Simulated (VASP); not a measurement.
Runs of VASP 6.6.1 on KMgH3. It takes space group Pm-3m (No. 221, cubic). The conventional cell has a = 4.024 Å, b = 4.024 Å, c = 4.024 Å, α = 90.00°, β = 90.00°, γ = 90.00°. K (site symmetry m-3m) is surrounded by 12 H at 2.85 Å. Mg (site symmetry m-3m) has 6 H at 2.01 Å as nearest neighbours. Around H (site symmetry 4/mmm) lie 2 Mg at 2.01 Å. The cell was built by a generator and needn't be a form met in nature.

| task | cell | cutoff (eV) | smearing | k mesh for the DOS | occupations for the DOS | gap on the mesh (eV) | pressure (GPa) | relaxed volume (Å³/atom) |
| --- | --- | --- | --- | --- | --- | --- | --- | --- |
| single point | Pm-3m, 13.03 Å³/atom | 520 | gaussian 0.02 eV | - | - | 2.44 | -0.1 | - |
| relaxation of cell and atoms | relaxed from: cell and atoms relaxed tightly for response | 600 | gaussian 0.01 eV | - | - | 2.44 | 0.0 | 13.01 |
| relaxation of cell and atoms | relaxed | 600 | gaussian 0.02 eV | - | - | 2.44 | 0.0 | (a) |
| single point | cell and atoms relaxed tightly for response | 520 | gaussian 0.01 eV | - | - | 2.44 | -0.1 | - |

Alike in all rows: level PBE; potentials or basis VASP PAW PBE potentials, release 64 (K_sv, Mg, H); no spin polarisation; k mesh 8 × 8 × 8.

Question: Estimate the missing entries.

Answer: (a) 13.03.

A k mesh can miss the band edges.

Wall times with 5 atoms in the input: PBE single point (2 runs), 15 to 16 s each; PBE cell relaxation (2 runs), 25 to 28 s each. They ran on one MPI rank of Intel Xeon Platinum 8559C (Emerald Rapids). Launch command: `mpirun -np 1 vasp_std > vasp.out`. The times give a sense of scale, and aren't a controlled comparison. The hosts were shared with other jobs.
